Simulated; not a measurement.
Elements on the sites of an ideal rock salt lattice, at a guessed lattice constant:

```
C N Ti
1.0
    -4.44310    4.44310    0.00000
    -4.44310    0.00000    4.44310
     0.00000    4.44310    4.44310
C N Ti
4 4 8
Direct
  0.75000 0.75000 0.75000
  0.25000 0.75000 0.75000
  0.25000 0.25000 0.75000
  0.25000 0.75000 0.25000
  0.75000 0.25000 0.75000
  0.75000 0.75000 0.25000
  0.75000 0.25000 0.25000
  0.25000 0.25000 0.25000
  0.00000 0.00000 0.00000
  0.50000 0.00000 0.00000
  0.00000 0.50000 0.00000
  0.00000 0.00000 0.50000
  0.50000 0.50000 0.00000
  0.50000 0.00000 0.50000
  0.00000 0.50000 0.50000
  0.50000 0.50000 0.50000
```

Cell and atoms were relaxed without symmetry on coarser meshes and computed once more. Theory: DFT PBE, scalar-relativistic, plane waves, PAW.

Plane waves to 420 eV, a k mesh through Γ of 7×7×7 on the computed 16-atom cell and Gaussian smearing (0.10 eV); no spin polarisation.

The relaxation ran on 3×3×3 k points with a smearing of 0.1 eV, from sites shaken by 0.02 Å.

Problem. What does the relaxation give?

Solution. A volume of 9.88 Å³/atom and no gap on the mesh. It lies 1.31 eV/atom below the elements' standard states (static lattices, no corrections for gases). The atoms leave their sites by 0.01 Å (root mean square) and 0.01 Å at most, and the cell stretches by up to 0.0 % at fixed volume.

```
C N Ti
1.0
    -4.29133    4.29142    0.00014
    -4.29135    0.00012    4.29127
    -0.00011    4.29145    4.29129
C N Ti
4 4 8
Direct
  0.75029 0.74998 0.74981
  0.25031 0.74998 0.74978
  0.25032 0.24994 0.74982
  0.25029 0.74999 0.24983
  0.75028 0.24999 0.74982
  0.75032 0.74995 0.24980
  0.75031 0.24997 0.24978
  0.25029 0.24999 0.24981
  0.00283 0.99910 0.99902
  0.49947 0.99916 0.99900
  0.00109 0.50081 0.99734
  0.00113 0.99750 0.50067
  0.49942 0.50252 0.99898
  0.49953 0.99913 0.50228
  0.00113 0.50077 0.50070
  0.49778 0.50078 0.50067
```

The final mesh leaves forces up to 0.07 eV/Å and stresses up to 0.3 GPa: the relaxation ran on a coarser mesh, so the cell's shape, its bonds and its energy belong partly to that mesh.

Cost: 2 runs of about 4.7 core-minutes in all (earlier runs that led there not counted), on Intel Xeon 6975P-C (Granite Rapids) (shared hosts).